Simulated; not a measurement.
Input

```yaml
crystal:
  lattice:
    - [-1.7205720094, 2.096908854, 1.5355586949]
    - [2.096908854, -1.7205720094, 1.5355586949]
    - [3.4502361946, 3.4502361946, -0.8462970748]
  atoms:
    - { symbol: Hf, position: [0.0416835616, 0.9583164384, 0.0] }
    - { symbol: Hf, position: [0.7083164384, 0.2916835616, 0.5] }
hamiltonian:
  xc: lda
  pseudopotentials:
    kind: paw
    paw:
      Hf: "pseudopotentials/Hf.paw"
basis:
  ecutwfc: 420
  fft_grid_basis: typed
kpoints:
  mp_grid: { grid: [19, 19, 11], shift: [0, 0, 0] }
magnetization:
  spin_polarized: false
scf:
  occupations: { method: fermi_dirac, width: 0.1 }
```

Terminal output

```
Warning: the record states the generating functional pbe (its physics header spells it `PBE`), which answers neither for hamiltonian.xc's functional nor for the lda family's — results may be inconsistent (PPs are generated against a specific XC)
Engine: dft, x86_64-unknown-linux-gnu
Pseudopotentials: kind: paw
Pseudopotential: Hf, paw, valence charge 26, recommended cutoff 420 eV (normal) 
Functional definition: SPW92
  exchange = slater_x
  correlation = pw_c
Crystal: 2 atoms, lattice volume = 41.666 Å³
Basis set: ecut = 420 eV, 809 PW (Γ)
Bands: 32, of which v1, the nominal top of the filled ones, is band 26 counted from 1 (25 counted from 0)
Symmetry: 4 space group operations
Space group: C2/c (ITA 15), of the structure as read, at distance tolerance 3.5e-5 Å
k-points: 1050 of 3971
Non-local potential: Hf, projectors of the file, l = 0: 3, l = 1: 2, l = 2: 2, l = 3: 3
PAW form: soft (Blöchl's): semilocal exchange-correlation on the pseudo side does not see the compensation charge
PAW frozen core: Hf, regenerated for the run's functional, and the local potential with it (the file was generated under x = pbe(κ = 0.804, μ = 0.2195149727645171), c = pbe(β = 0.06672455060314922))
PAW one-centre angular grid: Hf, 590 points (default); XC on 64 Gauss nodes
Initial density: superposition of atomic densities (neutral atoms: chi_scale 0, normalization atom), corrected by the library's trained network
Initial wavefunctions: pseudopotential atomic-orbital guess
Functional: x = slater, c = lda
SCF iter   1: F=—  HF=-30953.742992 eV  |F-HF|=—  |Δ(HF+E_count)|=         —  Δρ=4.33e-3  dr2=2.35e-3  ethr=1.77e-3  ⟨swp⟩=4.5  Hψ=111064  notcnv=0
SCF iter   2: F=—  HF=-30953.742854 eV  |F-HF|=—  |Δ(HF+E_count)|=   1.38e-4  Δρ=2.57e-3  dr2=9.19e-4  ethr=4.52e-6  ⟨swp⟩=2.0  Hψ=61848  notcnv=0
SCF iter   3: F=—  HF=-30953.742981 eV  |F-HF|=—  |Δ(HF+E_count)|=   1.27e-4  Δρ=1.04e-3  dr2=2.31e-4  ethr=1.77e-6  ⟨swp⟩=2.0  Hψ=48313  notcnv=0
SCF iter   4: F=—  HF=-30953.742966 eV  |F-HF|=—  |Δ(HF+E_count)|=   1.55e-5  Δρ=2.09e-4  dr2=1.46e-5  ethr=4.44e-7  ⟨swp⟩=2.0  Hψ=52474  notcnv=0
SCF iter   5: F=—  HF=-30953.742958 eV  |F-HF|=—  |Δ(HF+E_count)|=   7.98e-6  Δρ=2.68e-5  dr2=2.53e-7  ethr=2.81e-8  ⟨swp⟩=2.1  Hψ=59246  notcnv=0
SCF iter   6: F=-30953.742958 eV  HF=-30953.742958 eV  |F-HF|=1.76e-8  |Δ(HF+E_count)|=   3.18e-9  Δρ=7.95e-6  dr2=1.79e-8  ethr=1.92e-10  ⟨swp⟩=3.6  Hψ=93450  notcnv=0
SCF 1 converged in 6 iterations: F = -30953.742958 eV  dr2 = 1.79e-8
SCF converged after 6 iterations
Free energy (F): -30953.742958 eV
Harris-Foulkes:  -30953.742958 eV  (|F-HF|=1.76e-8)
Internal energy: -30953.686854 eV  (E = F + TS)
E sigma→0 (E₀):  -30953.714906 eV
Entropy (-TS):   -0.056104 eV (-28.052 meV/atom)
Fermi energy:    21.143469 eV
--- Per-component energies (eV) ---
  E_band       = 143.915148
  E_kinetic    = 855.201902
  E_local      = -9789.601378  (includes V_loc(G=0)·N_el)
  E_nonlocal   = -2465.073982
  E_hartree    = 4627.258969
  E_xc         = -597.142132
  E_vxc        = -535.666237  (∫ρ·V_xc dr)
  E_paw        = -13373.110512  (= ΣΔE_a)
  E_vpaw       = 2824.525587  (= ΣTr[D̂ρ^β])
  E_aug_tail   = -0.000003  (compensation charges beyond the density's cutoff)
  E_ewald      = -10216.134203
  E_core_change = 4.914485  (= ΣΔE_core)
  E_smearing   = -0.056104  (= −TS)
  E_closure    = 0.000000  (closes the sum)
  Σ components = -30953.742958   (vs F -30953.742958, Δ=0.00e0)
```

Timing: the run behind this (2 atoms in its input) took 81 s of wall time on 2 threads (processor not recorded). The program was a development build.
